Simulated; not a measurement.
Relaxing gold (diamond)

All numbers below come from DFT, RPBE, plane waves (420 eV) with PAW, scalar-relativistic. (PAW data from PBE, frozen cores regenerated.)

k-point mesh 10×10×10, Fermi-Dirac smearing 0.1 eV, no spin polarisation. Cell and atoms relax.

Starting structure:

```yaml
crystal:
  lattice:
    - [0.0, 2.8394269867, 2.8394269867]
    - [2.8394269867, 0.0, 2.8394269867]
    - [2.8394269867, 2.8394269867, 0.0]
  atoms:
    - { symbol: Au, position: [0.125, 0.125, 0.125] }
    - { symbol: Au, position: [0.875, 0.875, 0.875] }
hamiltonian:
  xc: rpbe
  pseudopotentials:
    kind: paw
    paw:
      Au: "pseudopotentials/Au.paw"
basis:
  ecutwfc: 420
  fft_grid_basis: typed
kpoints:
  mp_grid: { grid: [10, 10, 10], shift: [0, 0, 0] }
magnetization:
  spin_polarized: false
scf:
  occupations: { method: fermi_dirac, width: 0.1 }
relax:
  max_steps: 60
  f_tol: 0.01
  cell: {}
output:
  write_density: true
  write_potential: true
  elf: true
  volumetric_format: npy
```

Q: What cell does the relaxation end in?

A: Fd-3m with a = 6.265 Å; 30.74 Å³ per atom against 22.89 at the start (34.3 %).

Q: How much energy does the relaxation gain?

A: 517.1 meV per atom.

Cost: the RPBE relaxation behind this (2 atoms in its input) took 19 s of wall time on 2 threads of Arm Neoverse V1. Command: `dft run input.yaml --threads 2 --pin off --max-ram 5120MiB --backend cpu --events-out ev --progress --plain --runs-dir out`. The host was shared with other jobs. The program was a development build.
